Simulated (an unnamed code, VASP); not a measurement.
H6C2O in VASP and in the unnamed code

```
CELL_PARAMETERS angstrom
7.52907 0.00000 0.00000
0.00000 7.52907 0.00000
0.00000 0.00000 7.52907
ATOMIC_POSITIONS crystal
C 0.32536 0.05269 0.83402
C 0.50931 0.13056 0.85672
C 0.88351 0.15759 0.29214
C 0.82852 0.20526 0.47955
C 0.03387 0.65686 0.52173
C 0.85724 0.74636 0.55204
C 0.21594 0.50944 0.06837
C 0.02755 0.56394 0.02523
O 0.51352 0.29956 0.77058
O 0.97394 0.17247 0.59712
O 0.75211 0.63488 0.67045
O 0.95141 0.44396 0.89940
H 0.63343 0.34363 0.77664
H 0.54149 0.14471 0.99853
H 0.61048 0.04220 0.79807
H 0.31916 0.92062 0.89438
H 0.22548 0.13673 0.89792
H 0.29025 0.04270 0.69354
H 0.97480 0.25951 0.69166
H 0.78743 0.34472 0.48603
H 0.71280 0.12566 0.51978
H 0.77395 0.17926 0.19990
H 0.99485 0.23933 0.24871
H 0.92411 0.01842 0.28319
H 0.63491 0.68441 0.68176
H 0.87644 0.87821 0.61181
H 0.78379 0.76189 0.42645
H 0.11628 0.74173 0.43677
H 0.10474 0.63509 0.64744
H 0.01748 0.52741 0.45725
H 0.86937 0.51416 0.82838
H 0.94583 0.56610 0.14605
H 0.02673 0.69892 0.97013
H 0.27636 0.60576 0.15828
H 0.21955 0.37998 0.13326
H 0.29593 0.50041 0.94789
```

Alike in both runs: functional r2SCAN; dispersion D3(BJ); k mesh 1 × 1 × 1; occupations fermi-dirac, width 0.05 eV; no spin polarisation.

The unnamed code relaxed the structure, and its values are those at the end. VASP's run is a single point on that final structure, the one shown.

```csv
,VASP,unnamed code
version,VASP 6.6.1,unnamed code
potentials or method,"VASP PAW PBE potentials, release 64 (C, O, H)","scalar-relativistic, plane waves, PAW"
plane-wave cutoff (eV),520,500
valence electrons in the cell,80,80
```

VASP gave:

| Property | Result |
| --- | --- |
| rms of the force components (eV/Å) | 0.071 |
| dispersion energy (meV/atom) | -16.3 |

Question: Estimate the unnamed code's values.

Answer: rms of the force components (eV/Å): 0.072; dispersion energy (meV/atom): -16.3.

The unnamed code warned: «dispersion_damping_borrowed».

Caveats: the PAW data sets were made with another functional, which shifts forces and pressure a little (VASP). r2SCAN opens gaps a little over a GGA but as a rule still falls short of measured ones.

Cost of the runs:

|  | VASP | unnamed code |
| --- | --- | --- |
| wall time | not given | 272 s |
| run on | 1 core | 1 thread |
| processor | AMD EPYC 7571 | Arm Neoverse V1 |
| launch command | `mpirun -np 1 vasp_gam > vasp.out` | `dft run input.yaml --threads 1 --pin off --max-ram 3072MiB --backend cpu --events-out ev --progress --plain --runs-dir out` |

Each run was timed once on a host shared with other jobs, which can slow it. The unnamed code's time covers its whole relaxation, of 11 steps. The unnamed code was a development build. These times show the scale of the cost.
